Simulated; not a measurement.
**Al₃GaN₄: relaxed-ion elastic tensor**

The calculation used an electronic-structure code, DFT PBE, scalar-relativistic, plane waves, PAW. Cutoff 420 eV, 8×8×8 k-points (Γ-centred), fixed occupations. No spin polarisation.

Relaxed structure:
```
CELL_PARAMETERS angstrom
-2.21960 2.21960 4.43733
2.21960 -2.21960 4.43733
2.21960 2.21960 -4.43733
ATOMIC_POSITIONS crystal
Al 0.75000 0.25000 0.50000
Al 0.25000 0.75000 0.50000
Al 0.50000 0.50000 0.00000
Ga 0.00000 0.00000 0.00000
N 0.61508 0.12894 0.00000
N 0.12894 0.61508 0.00000
N 0.87106 0.87106 0.48614
N 0.38492 0.38492 0.51386
```

The structure comes from a generated guess, relaxed at this level; another structure or a mixture of phases may lie lower.

Task: Give the relaxed-ion elastic constants (GPa, Voigt order xx yy zz yz xz xy, on the Cartesian axes of the cell above).

Result:
```
274.6 144.1 144.0   0.0   0.0   0.0
144.1 274.6 144.0   0.0   0.0   0.0
144.0 144.0 274.1   0.0   0.0   0.0
  0.0   0.0   0.0 167.8   0.0   0.0
  0.0   0.0   0.0   0.0 167.8   0.0
  0.0   0.0   0.0   0.0   0.0 167.9
```

Task: Is the crystal stable against homogeneous strain?

Result: Yes: the least eigenvalue of the tensor is 130.3 GPa.

Task: And the moduli of a polycrystal (Hill averages)?

Result: B = 188 GPa, G = 115 GPa, E = 286 GPa, ν = 0.25.

Time and hardware: the PBE elastic-constant run behind this (8 atoms in its input) took 4.2 min of wall time on 4 threads of Intel Xeon Platinum 8488C (Sapphire Rapids), with a peak memory of 0.85 GiB. Launch command: `dft run input.yaml --threads 4 --pin off --max-ram 8192MiB --backend cpu --events-out ev --progress --plain --runs-dir out`. The host was shared, and the program was a development build.
